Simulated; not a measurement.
## Ligand exchange: C3H8 + GeH(NH2)3 → C3H9N + GeH2(NH2)2

Species: C3H8 `CCC`, singlet; GeH(NH2)3, singlet; C3H9N (propylamine) `CCCN`, singlet; GeH2(NH2)2, singlet. The partners trade H for NH2: C–H and Ge–NH2 bonds give way to C–NH2 and Ge–H.

Shapes, held fixed at every level: PBE0-D4/def2-TZVP. Flexible molecules stand in one conformer, not always the lowest. Programs: an electronic-structure code. Electronic energies: no zero-point or thermal term.

```json
{"level": "r2SCAN-D4/def2-TZVPP", "kind": "meta-GGA", "ΔE (kJ/mol)": "+95.3", "less CCSD(T)/def2-TZVPP": "-2.5", "core time (sum over the molecules)": "45 s"}
{"level": "B3LYP-D4/def2-TZVPP", "kind": "global hybrid", "ΔE (kJ/mol)": "+93.6", "less CCSD(T)/def2-TZVPP": "-4.2", "core time (sum over the molecules)": "43 s"}
{"level": "PBE0-D4/def2-TZVPP", "kind": "global hybrid", "ΔE (kJ/mol)": "+90.8", "less CCSD(T)/def2-TZVPP": "-7.0", "core time (sum over the molecules)": "30 s"}
{"level": "wB97M-V/def2-TZVPP", "kind": "range-separated hybrid", "ΔE (kJ/mol)": "+94.5", "less CCSD(T)/def2-TZVPP": "-3.3", "core time (sum over the molecules)": "99 s"}
{"level": "wB97X-V/def2-TZVPP", "kind": "range-separated hybrid", "ΔE (kJ/mol)": "+92.6", "less CCSD(T)/def2-TZVPP": "-5.2", "core time (sum over the molecules)": "77 s"}
{"level": "MP2/def2-TZVPP", "kind": "perturbation theory", "ΔE (kJ/mol)": "+103.4", "less CCSD(T)/def2-TZVPP": "+5.6", "core time (sum over the molecules)": "–"}
{"level": "CCSD/def2-TZVPP", "kind": "coupled cluster or CI", "ΔE (kJ/mol)": "+97.8", "less CCSD(T)/def2-TZVPP": "0.0", "core time (sum over the molecules)": "–"}
{"level": "CCSD(T)/def2-TZVPP", "kind": "coupled cluster or CI", "ΔE (kJ/mol)": "+97.8", "less CCSD(T)/def2-TZVPP": "0.0", "core time (sum over the molecules)": "17 min"}
```

The highest level, CCSD(T)/def2-TZVPP, gives ΔE = +97.8 kJ/mol; the levels span +90.8 to +103.4. The column of differences is taken from that level and isn't an error. No measured value is set beside it here. Relativity is left out for Ge. Outer-core shells of Ge are correlated in most correlated rows, in sets that cover them unevenly. Core time is wall time times threads, on shared x86 and Arm servers, and rough.

Time and hardware: 28 timed runs behind this (inputs of 9 to 13 atoms) needed 1.1 s to 2.8 min of wall time each (median 5.4 s), on 1 to 4 threads of various Arm Neoverse and Intel Xeon processors (where recorded). Among them: PBE0-D4/def2-TZVPP single point (4 runs, 9 to 13 atoms), 1.1 to 2.8 s each on 2 to 4 threads; PBE0-D4/def2-TZVP vibrational analysis (3 runs, 9 to 11 atoms), 41 s to 2.4 min each on 2 to 4 threads. Launch command of the longest: `dft run run.yaml --threads 1 --pin off --max-ram 3480MiB --events-out events.jsonl --progress --plain --runs-dir runs`. Each time covers all that its run computed. Some hosts were shared, so the times are rough. The program was a development build.
